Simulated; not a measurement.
# Understanding GdP (rocksalt structure) from first principles

Computed with an electronic-structure code (plane waves, PAW, 500 eV cutoff): r²SCAN, scalar-relativistic, collinear spin, Γ-centred 10×10×10 mesh, 0.05 eV Gaussian smearing. The datasets are the program's generated set soft_2.

The cell was built from a prototype; rock salt is the usual structure of such lanthanide and actinide compounds.

The relaxed structure (symmetry read at 0.01 Å). It takes space group Fm-3m (No. 225, cubic). Conventional cell: a = 5.741 Å, b = 5.741 Å, c = 5.741 Å, α = 90.00°, β = 90.00°, γ = 90.00°. Around Gd (site symmetry m-3m) lie 6 P at 2.87 Å. P (site symmetry m-3m) is surrounded by 6 Gd at 2.87 Å. (Shells end 15 % past the nearest neighbour.)

Results at this level of theory:

| Item | Value |
| --- | --- |
| Volume | 23.65 Å³/atom |
| Band gap | zero (metallic) |
| Density of states at the Fermi level | 0.05 states/(eV·atom) (so small a value isn't resolved on this mesh) |
| Magnetic state | ferromagnetic |
| Site spin moments | Gd 7.00; P -0.11 μB |
| Spin moment of the cell | 7.00 μB |
| Bader charges | Gd 1.74; P -1.74 e |
| f electrons (orthogonalised atomic orbitals) | Gd 7.06 |
| Formation energy from the elements (0 K, uncorrected) | -1.79 eV/atom |
| Bulk modulus (Birch–Murnaghan) | 85 GPa |
| Pressure derivative B0′ | 3.8 |

Formal charges Gd³⁺, P³⁻ leave Gd³⁺ with an open 4f⁷ shell. The run still finds no gap: within 0.1 eV of the Fermi level the projected states are 50 % P 3p, 49 % Gd 5d.

Hund's first rule gives Gd³⁺ with 7 f electrons 7 unpaired spins, a spin moment of 7 μB; the run has 7.00 μB on Gd (atomic spheres) and 7.06 f electrons on orthogonalised orbitals. The moment is close to the ion's, so in this run the shell is localised and nearly fully polarised.

Problem. How ionic is it?

Solution. Bader charges against formal ones: Gd +1.74 (+3), P −1.74 (−3). The cations give up 58 % of the formal charge; Bader charges stay under formal ones because the anions' density reaches into the cations' basins, the more so the higher the formal charge and the softer the anion.

Problem. How stiff is it, in energy terms?

Solution. B0·V0 = 85.1 GPa × 23.67 Å³ = 12.57 eV/atom sets the scale: near the minimum ΔE ≈ ½ B0 V0 x², with x = V/V0 − 1, and a pressure of 0.9 GPa squeezes the volume by about 1 %. At the ends of the curve: x = −4.1 % predicts 10.4 meV/atom and the run gives 11.1; x = +6.9 % predicts 30.1 meV/atom and the run gives 27.0. Compression costs more and expansion less than the parabola says, since the crystal stiffens as it shrinks; B0′ measures that.

Without a U the 4f levels of Gd lie too near the Fermi level, so their share of the states there, and what hangs on it, is overstated. No spin–orbit coupling, a notable omission for heavy elements. The run wasn't fully tested for a lower electronic state. Site moments are of spin, integrated over atomic spheres. The moments were started parallel, and the real magnetic order may be another.

Cost: 6 of the runs behind this (inputs of 2 atoms) took 7 to 29 s of wall time each (median 8.4 s), on 2 threads of Intel Xeon Platinum 8488C (Sapphire Rapids). Launch command: `dft run input.yaml --threads 2 --pin off --max-ram 2662MiB --backend cpu --events-out ev --progress --plain --runs-dir out`. The hosts were shared, and the program was a development build.
